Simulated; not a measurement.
# A series in volume ratio on LaSi2

Results calculated with an electronic-structure code, not measured. Plane-wave density functional theory, PAW datasets, Gaussian smearing 0.05 eV: equation of state, the given zero-pressure cell scaled in volume with shape and atoms relaxed.

The cell before it is scaled or strained (space group I4_1/amd, No. 141):
```
LaSi2
1.0
     -2.2442     2.2442     6.9247
      2.2442    -2.2442     6.9247
      2.2442     2.2442    -6.9247
La Si
2 4
Direct
  0.00000 0.00000 0.00000
  0.75000 0.25000 0.50000
  0.41450 0.41450 0.00000
  0.16450 0.66450 0.50000
  0.33550 0.83550 0.50000
  0.58550 0.58550 0.00000
```

Settings of every row: functional BLYP; exact exchange fraction 0; fraction rule fixed; exchange screening 0 Å⁻¹; dispersion none; spin treatment none; moment partition spheres; spin axis none; wave cutoff 420 eV; k mesh 8x8x8.

Atom hubbard u: 0 on all atoms.

Limits: no spin-orbit coupling, which matters for these elements.

```csv
row,volume ratio,V (Å³/atom),energy above given cell (meV per atom),pressure (GPa)
1,0.96,22.32,7.95,2.88
2,0.98,22.785,1.88,1.35
3,1,23.25,0,0
4,1.02,23.715,?,?
5,1.04,24.18,6.96,-2.31
```

Question: what energy above given cell and pressure should row 4 give?

Worked fit of energy above given cell. Take u = (V_r/V)^(2/3) − 1 with V_r = 23.017 Å³ an atom, which is twice the finite (Eulerian) strain; such expansions in the strain, on which the Birch-Murnaghan equation of state is built, carry the rest volume and the bulk modulus. The shown rows have u = 0.02071, 0.00678, -0.00669, -0.03233. Least squares give energy above given cell = 0.455 + 141.74 × u + 10610.8 × u² meV per atom; a straight line predicts inner rows, each left out in turn, worse (root mean square 4.7 against 0.048 meV per atom). The rows lie off it by 0.01, -0.02, 0.02, 0.00. Its lowest point lies at u = -0.0067, or V = 23.25 Å³ an atom, and the curvature there gives the bulk modulus with shape and atoms relaxed, B = (4/9)(1 + u)² E″(u)/V = 64.1 GPa. The withheld row has u = -0.01972, so the fit gives 0.455 + 141.74 × (-0.01972) + 10610.8 × (-0.01972)² = 1.79 meV per atom.

The calculation gave 1.82 meV per atom. The fit lies 0.03 meV per atom (1.6 % of the value, 0.38 % of the column's range) below it; its largest miss of a shown row is 0.02 meV per atom.

Worked fit of pressure. Take u = (V_r/V)^(2/3) − 1 with V_r = 23.017 Å³ an atom, which is twice the finite (Eulerian) strain; such expansions in the strain, on which the Birch-Murnaghan equation of state is built, carry the rest volume and the bulk modulus. The shown rows have u = 0.02071, 0.00678, -0.00669, -0.03233. Least squares give pressure = 0.658 + 101.15 × u + 290 × u² GPa; a straight line predicts inner rows, each left out in turn, worse (root mean square 0.13 against 0.015 GPa). The rows lie off it by 0.00, -0.01, 0.01, 0.00. The pressure vanishes at u = -0.0066, or V = 23.25 Å³ an atom, and there the bulk modulus with shape and atoms relaxed is B = −V dP/dV = (2/3)(1 + u) dP/du = 64.4 GPa. The withheld row has u = -0.01972, so the fit gives 0.658 + 101.15 × (-0.01972) + 290 × (-0.01972)² = -1.22 GPa.

The calculation gave -1.22 GPa. The fit meets it to the printed digit.

Timing: 5 of the runs behind this (BLYP fixed-volume relaxation; inputs of 6 atoms) needed 4.1 to 8.1 s of wall time each (median 7.5 s), on 8 threads of Arm Neoverse V2. Launch command: `dft run input.yaml --threads 8 --pin off --max-ram 12288MiB --backend cpu --events-out ev --progress --plain --runs-dir out`. The hosts were shared with other jobs. The program was a development build.
